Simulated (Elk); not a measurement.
Ta (bcc type) with the speed of light scaled

```xyz
1
Lattice="-1.6277 1.6277 1.6277 1.6277 -1.6277 1.6277 1.6277 1.6277 -1.6277" Properties=species:S:1:pos:R:3 pbc="T T T"
Ta    0.0000    0.0000    0.0000
```

The cell is held at a set volume and isn't relaxed, so it needn't be at zero pressure.

Computed with Elk 11.2.3 (with local patches); functional LDA, with spin–orbit coupling. Settings: a Γ-centred 17×17×17 k mesh, Fermi–Dirac smearing of 0.082 eV, R·Kmax = 7.5, lmax = 8, sphere radii Ta 2.53 bohr, no spin polarisation. Methods: all-electron APW+lo with Dirac cores.

Elk adds spin–orbit coupling in a second variation, which leaves splittings of heavy p states low (gaps of thallium halides came out 0.2 eV above those of Dirac's equation). Elk's basis wasn't converged run by run.

The speed of light is multiplied by the factor in the first column at a fixed cell: 100 is the non-relativistic limit, and factors under 1 make relativity stronger than in nature. Core levels are depths below the Fermi level (valence top where gapped); d and s states are counted within 12 eV under the Fermi level.

```
c/c0  N(EF), interpolated DOS (states/eV/atom)  Ta 4s (eV)  Ta 4p splitting (eV)  centre of filled d (eV)  filled s in the sphere (e)  sphere electrons − Z, Ta
   1                                      1.50       532.3                 63.13                    -1.67                        0.39                    -1.903
1.15                                      1.52       508.5                 44.99                    -1.68                        0.36                    -1.888
   2                                      1.51       465.8                 13.28                    -1.73                        0.31                    -1.848
 100                                      1.51       447.4                  0.01                    -1.75                        0.28                         ?
```

Question: Fill in "sphere electrons − Z, Ta" for the row "100".

Answer: -1.827.

Run times: 4 timed runs behind this needed 3.4 to 4.4 min of wall time each, on one thread of Intel Xeon Platinum 8488C (Sapphire Rapids). Launch command: `OMP_NUM_THREADS=1 elk`. The hosts were shared with other jobs, which can slow a run.
